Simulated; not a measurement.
**AsSe4 polymorphs, one row open**

These are results of DFT PBE, scalar-relativistic, plane waves, PAW, not measurements. All cells share a 420 eV cutoff and Γ-centred k meshes spaced at most about 0.3 Å⁻¹ (about 0.25 or finer for metals, 2π included). No spin polarisation.

All energies are static (0 K, no zero-point motion). Rows are sorted by volume; energies count from the lowest form computed. Coordination counts Se atoms around As (those within 1.25 times the shortest such distance or 1.15 times the sum of covalent radii, 1.27 where that leaves under three; the shortest distance is added where it exceeds 1.18 times the sum of covalent radii).

```tsv
row	form	source	atoms	coordination	V (Å³/atom)	gap on mesh (eV)	ΔE (meV/atom)
1	Cmmm	invented	5	As 6	22.8	0	90
2	P-43m	invented	5	As 4	24.2	0	147
3	Im-3m	invented	5	As 8	24.6	0	?
4	I4/m	invented	5	As 8 from 2.9 Å	26.3	0	0
5	I-43m	invented	5	As 4	26.8	0	123
```

The cell of row 3:

```
CELL_PARAMETERS angstrom
-3.13382 3.13382 3.13382
3.13382 -3.13382 3.13382
3.13382 3.13382 -3.13382
ATOMIC_POSITIONS crystal
As 0.00000 0.00000 0.00000
Se 0.50000 0.50000 0.50000
Se 0.50000 0.00000 0.00000
Se 0.00000 0.00000 0.50000
Se 0.00000 0.50000 0.00000
```

Question: How far above the lowest form does the open row lie?

Answer: 199 meV/atom, which puts it above row 2, the highest in the table. Counting Se atoms around As, row 3 has As 8 and the lowest form (row 4) has As 8 from 2.9 Å. The lowest form (row 4) holds Se–Se chains (shortest 2.57 Å); in row 3 the shortest Se–Se distance is 3.13 Å.

An observed structure of this formula, if there is one, may be missing.

Weakly bound directions are ill-defined at this level, which has no dispersion term (I-43m, P-43m), and this can change margins and order among such cells. In I4/m, Cmmm, I-43m, P-43m, Im-3m an odd number of electrons in the primitive cell allows no gap without spin; a larger cell or a magnetic state could open one. Cells relaxed within their symmetry can be saddle points. Some types were kept out of the candidates beforehand, so the set may lack a known form.

At 199 meV/atom above I4/m, the Im-3m form pays for lacking short Se–Se bonds. Arsenic has too few valence electrons to turn four selenium atoms into selenide ions, so selenium has to share electrons with its own kind. The chains in I4/m allow this, whereas the 3.13 Å contacts in Im-3m are too long for ordinary single bonds. Even the 2.57 Å chain links are stretched, which suggests delocalised, partly filled Se p bonding rather than the localised bonds of elemental selenium.

The coordination count does not explain the ordering: both the lowest and highest forms have eight selenium neighbours around arsenic, and those in I4/m are distant and at most weakly bonding. This differs from familiar arsenic selenide chemistry, where arsenic usually forms three short bonds and keeps a stereochemically active lone pair. The small, highly symmetric cells probably suppress that distortion. The ranking therefore compares constrained frameworks, and says nothing about stability against separation into a selenium-poorer arsenic selenide and elemental selenium.
